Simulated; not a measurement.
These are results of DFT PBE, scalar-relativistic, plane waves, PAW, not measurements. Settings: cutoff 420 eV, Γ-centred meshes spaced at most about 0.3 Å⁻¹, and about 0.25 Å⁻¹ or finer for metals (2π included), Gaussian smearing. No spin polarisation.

These are static total energies at zero pressure.

Two forms of LiGeH3 were relaxed alike.

1. Space group Pm-3m (No. 221), cubic, a = 3.835 Å. Li is surrounded by 12 H at 2.71 Å (long contacts); around Ge lie 6 H at 1.92 Å; H has 2 Ge at 1.92 Å, 4 Li at 2.71 Å and 8 H at 2.71 Å.

2. Space group P4mm (No. 99), tetragonal, a = 3.955 Å, c = 5.341 Å. Li has 4 H at 2.06 Å; around Ge lie 1 H at 1.62 Å and 4 H at 1.99 Å; H on a site of symmetry 2mm is surrounded by 2 Ge at 1.99 Å and 2 Li at 2.06 Å; around H on a site of symmetry 4mm lies 1 Ge at 1.62 Å.

Question: Which form is favoured at zero pressure, and by what margin per atom?

Answer: Cell 2 is lower, by 87 meV/atom. Cell 1 has the cubic perovskite type, space group Pm-3m (No. 221), 11.3 Å³/atom and no gap on its mesh; cell 2 has space group P4mm (No. 99), 16.7 Å³/atom and no gap. Counting H atoms around Ge and Li (those within 1.25 times the shortest such distance or 1.15 times the sum of covalent radii; a plus sign parts nearer from farther groups; the shortest distance is added where it is long for a bond), cell 1 has Li 12 from 2.7 Å, Ge 6 and cell 2 has Li 4, Ge 1+4. Even the lower one lies +0.15 eV/atom against the reference forms of the elements (uncorrected), so neither is stable at this level. Both come from invented guesses.

Weakly bound directions are ill-defined at this level, which has no dispersion term (P4mm), and this can change margins and order among such cells. With hydrogen, zero-point motion can shift such differences by 10 meV/atom or more. Cells relaxed within their symmetry can be saddle points.
